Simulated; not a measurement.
Theory: DFT PBE, scalar-relativistic, plane waves, PAW, and for the lanthanide a 4f-in-core norm-conserving potential. All cells share a 770 eV cutoff and Γ-centred k meshes spaced at most about 0.3 Å⁻¹ (about 0.25 or finer for metals, 2π included). No spin polarisation.

Temperature and zero-point effects are left out.

Two relaxed structures of ErSbRh3:

A.

```xyz
5
Lattice="4.8211 0.0000 0.0000 0.0000 4.8211 0.0000 0.0000 0.0000 4.8211" Properties=species:S:1:pos:R:3 pbc="T T T"
Er    2.4106    2.4106    2.4106
Sb    0.0000    0.0000    0.0000
Rh    0.0000    2.4106    2.4106
Rh    2.4106    0.0000    2.4106
Rh    2.4106    2.4106    0.0000
```

B.

```xyz
5
Lattice="5.1987 0.0000 0.0000 0.0000 5.1987 0.0000 0.0000 0.0000 4.9492" Properties=species:S:1:pos:R:3 pbc="T T T"
Er    0.0000    0.0000    0.0000
Sb    2.5994    2.5994    0.0000
Rh    0.0000    2.5994    0.0000
Rh    2.5994    0.0000    0.0000
Rh    0.0000    0.0000    2.4746
```

Question: Which would you expect to be lower, and how large is the difference?

Answer: B is lower, by 218 meV/atom. A has the antiperovskite type, space group Pm-3m (No. 221), 22.4 Å³/atom and no gap on its mesh; B has space group P4/mmm (No. 123), 26.8 Å³/atom and no gap. Counting Er or Rh atoms around Sb (for each partner element, those within 1.25 times its shortest distance or 1.15 times the sum of covalent radii, where it is the nearest in units of that sum or under 1.3; a plus sign parts groups by distance over the sum of covalent radii; the shortest distance is added where it exceeds 1.18 times the sum of covalent radii), A has Sb 20 from 3.4 Å and B has Sb 4+4. The lower one is the more open, so pressure narrows the difference. Even the lower one lies +0.65 eV/atom against the reference forms of the elements (uncorrected), so neither is stable at this level. Both come from invented guesses. The lowest form computed isn't among them: it has the antiperovskite type, space group Pm-3m (No. 221), 22.3 Å³/atom and lies 0.50 eV/atom below the best shown.

These runs have no spin–orbit coupling, which can matter for Sb. Cells relaxed within their symmetry can be saddle points. Some candidate types were left out of the draw beforehand, so a known form may be missing.

The lanthanide is trivalent by construction, without f bands, f moments or other valences.
